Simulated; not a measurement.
All numbers below come from DFT PBE, scalar-relativistic, plane waves, PAW. All cells share a 420 eV cutoff and Γ-centred k meshes spaced at most about 0.3 Å⁻¹ (about 0.25 or finer for metals, 2π included). No spin polarisation.

These are static total energies at zero pressure.

Compare these two cells of TaTi3Si8, each relaxed at this level.

A.

```
CELL_PARAMETERS angstrom
4.14420 -4.29334 0.00000
4.14420 4.29334 0.00000
0.00000 0.00000 4.81741
ATOMIC_POSITIONS crystal
Ti 0.00000 0.00000 0.50000
Ti 0.00000 0.50000 0.75272
Ti 0.50000 0.00000 0.24728
Ta 0.50000 0.50000 0.00000
Si 0.33592 0.33592 0.50000
Si 0.83902 0.83902 0.00000
Si 0.66408 0.66408 0.50000
Si 0.16098 0.16098 0.00000
Si 0.84223 0.33863 0.25461
Si 0.33863 0.84223 0.74539
Si 0.15777 0.66137 0.25461
Si 0.66137 0.15777 0.74539
```

B.

```
CELL_PARAMETERS angstrom
2.41078 -4.29000 0.00000
2.41078 4.29000 0.00000
0.00000 0.00000 8.29323
ATOMIC_POSITIONS crystal
Ti 0.50000 0.50000 0.50000
Ti 0.00000 0.50000 0.24994
Ti 0.50000 0.00000 0.75006
Ta 0.00000 0.00000 0.00000
Si 0.50000 0.50000 0.83482
Si 0.00000 0.00000 0.33988
Si 0.50000 0.50000 0.16518
Si 0.00000 0.00000 0.66012
Si 0.00000 0.50000 0.90539
Si 0.50000 0.00000 0.41373
Si 0.00000 0.50000 0.58627
Si 0.50000 0.00000 0.09461
```

Task: Which placement of the atoms is lower in energy, and by how much?

Result: They are level within the accuracy (2 meV/atom apart, with A the lower in these runs). The two share one framework of sites and differ in which element sits where. A has space group C222 (No. 21), 14.3 Å³/atom and no gap on its mesh; B has space group C222 (No. 21), 14.3 Å³/atom and no gap. Counting Si atoms around Ta and Ti (those within 1.25 times the shortest such distance or 1.15 times the sum of covalent radii, 1.27 where that leaves under three), A and B both have Ta 10, Ti 10. A holds Si–Si bonds in all directions (shortest 2.53 Å); B holds Si–Si nets (shortest 2.53 Å). In A, Ti on a site of symmetry 222 has 4 Si at 2.55 Å, 6 Si at 2.75–2.78 Å and 4 Ti at 3.22 Å; Ta has 4 Si at 2.60 Å, 6 Si at 2.77–2.81 Å and 4 Ti at 3.21 Å; Si on a site of symmetry 2 is surrounded by 2 Si at 2.54 Å, 2 Ti at 2.57 Å, 3 Si at 2.72–2.81 Å, 2 Ta at 2.77 Å, 1 Ti at 2.78 Å and 4 Si at 3.17–3.24 Å; 3 more sites not described. In B, Ti on a site of symmetry 222 has 4 Si at 2.56 Å, 6 Si at 2.75–2.78 Å and 4 Ti at 3.22 Å; Ta has 4 Si at 2.58 Å, 6 Si at 2.77–2.82 Å and 4 Ti at 3.22 Å; Si on its first site is surrounded by 2 Si at 2.53 Å, 2 Ti at 2.56 Å, 3 Si at 2.74–2.81 Å, 2 Ta at 2.77 Å, 1 Ti at 2.78 Å and 4 Si at 3.21–3.27 Å; 4 more sites not described. Both come from invented guesses. Shaken at random and relaxed again, A came back. Shaken at random and relaxed again, B came back.

For metals, differences of a few meV/atom aren't resolved. Spin–orbit coupling, which can matter for Ta, is left out.
